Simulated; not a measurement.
**Two states of LiNiPO$_{4}$**

```yaml
crystal:
  lattice:
    - [2.68621, 4.05038, -0.00131]
    - [2.64984, -4.02640, -0.00936]
    - [0.01219, -0.00607, -6.10759]
  atoms:
    - { symbol: Li, position: [0.68882, 0.32015, 0.78497] }
    - { symbol: Li, position: [0.31248, 0.65281, 0.24932] }
    - { symbol: O, position: [0.21480, 0.75763, 0.98076] }
    - { symbol: O, position: [0.77154, 0.22604, 0.44399] }
    - { symbol: O, position: [0.77121, 0.26262, 0.03674] }
    - { symbol: O, position: [0.26532, 0.77897, 0.51096] }
    - { symbol: P, position: [0.33083, 0.65073, 0.76579] }
    - { symbol: P, position: [0.64275, 0.35041, 0.24866] }
    - { symbol: O, position: [0.71190, 0.78077, 0.74237] }
    - { symbol: O, position: [0.30785, 0.26288, 0.21220] }
    - { symbol: O, position: [0.75158, 0.68621, 0.24549] }
    - { symbol: O, position: [0.22755, 0.28005, 0.74805] }
    - { symbol: Ni, position: [0.02723, 0.98418, 0.95648] }
    - { symbol: Ni, position: [0.01364, 0.99970, 0.48770] }
```

The numbers come from plane-wave PAW DFT: PBE, 420 eV, 4×4×3 (shifted by 0.5, 0, 0 steps) k points, fermi-dirac occupations (width 0.1 eV). Nothing was relaxed.

State A: Ni13 up, Ni14 up (collinear spin). State B: Ni13 up, Ni14 down (collinear spin).

Task: Which state is lower, and how do they differ?

Result: State B is lower by 2.9 meV an atom at zero smearing.

| state | free energy (meV/atom) | largest moment in a small sphere (μB) | net moment (μB/cell) | gap on mesh (eV) | pressure (GPa) | largest force (eV/Å) |
| --- | --- | --- | --- | --- | --- | --- |
| A | 2.8 | 1.55 | 3.99 | 0.78 | 8.7 | 7.32 |
| B | 0.0 | 1.52 | 0.00 | 0.91 | 8.7 | 7.29 |

Origin: a strained cell with displaced atoms, so it need not be a known compound. Caveats: an odd or shifted mesh can miss the band edges, so this level's true gap may be smaller; atoms or cell far from equilibrium; gaps of Fe, Co and Ni magnets come out low on these datasets.

Two timed runs behind this (inputs of 14 atoms) needed 2 min of wall time each, on 2 threads (processor not recorded). The program was a development build.
